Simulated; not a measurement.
All numbers below come from DFT PBE, scalar-relativistic, plane waves, PAW. Cutoff 420 eV, Γ-centred meshes of about 0.25 Å⁻¹ or finer for metals and 0.3 Å⁻¹ for insulators (2π included), Gaussian smearing. No spin polarisation.

A search over trial structures of Al₂Ga₃Sb₃ gave this relaxed cell.

```cif
data_structure
_symmetry_space_group_name_H-M 'P-4m2'
_symmetry_Int_Tables_number 115
_cell_length_a 4.2984
_cell_length_b 4.2984
_cell_length_c 12.6333
_cell_angle_alpha 90.000
_cell_angle_beta 90.000
_cell_angle_gamma 90.000
_cell_volume 233.42
loop_
_atom_site_label
_atom_site_type_symbol
_atom_site_symmetry_multiplicity
_atom_site_Wyckoff_symbol
_atom_site_fract_x
_atom_site_fract_y
_atom_site_fract_z
_atom_site_occupancy
Al1 Al 2 g 0.50000 0.00000 0.87376 1
Ga1 Ga 2 g 0.00000 0.50000 0.61994 1
Ga2 Ga 1 d 0.00000 0.00000 0.50000 1
Sb1 Sb 2 f 0.50000 0.50000 0.25296 1
Sb2 Sb 1 a 0.00000 0.00000 0.00000 1
```

Question: Does it survive phonon and random-displacement tests?

Answer: As far as tested, yes. The phonons at Γ show no imaginary mode. (Phonon run: 8×8×4 k mesh, Gaussian smearing of 0.10 eV.) After random moves of the atoms it relaxes back. Other q points weren't tested. The optical modes at Γ run from 38 to 321 cm⁻¹. Al is surrounded by 4 Sb at 2.68 Å; around Ga on a site of symmetry 2mm lie 2 Ga at 2.63 Å and 2 Sb at 2.68 Å; Ga on a site of symmetry -4m2 is surrounded by 4 Ga at 2.63 Å; Sb on a site of symmetry 2mm has 2 Al at 2.68 Å and 2 Ga at 2.68 Å; 1 more site not described.

These runs have no spin–orbit coupling, which can matter for Sb. Phonons of metals hang on the k mesh and the smearing.

Wall-clock times, where recorded: PBE cell relaxation (8 atoms), 6 min on one thread; PBE phonon run, 8.2 min on 3 threads. They ran on Arm Neoverse V2. Launch command of the longer: `dft run input.yaml --threads 3 --pin off --max-ram 7680MiB --backend cpu --events-out ev --progress --plain --runs-dir out`. The times give a sense of scale, and aren't a controlled comparison. The hosts were shared, so the times are rough. The program was a development build.
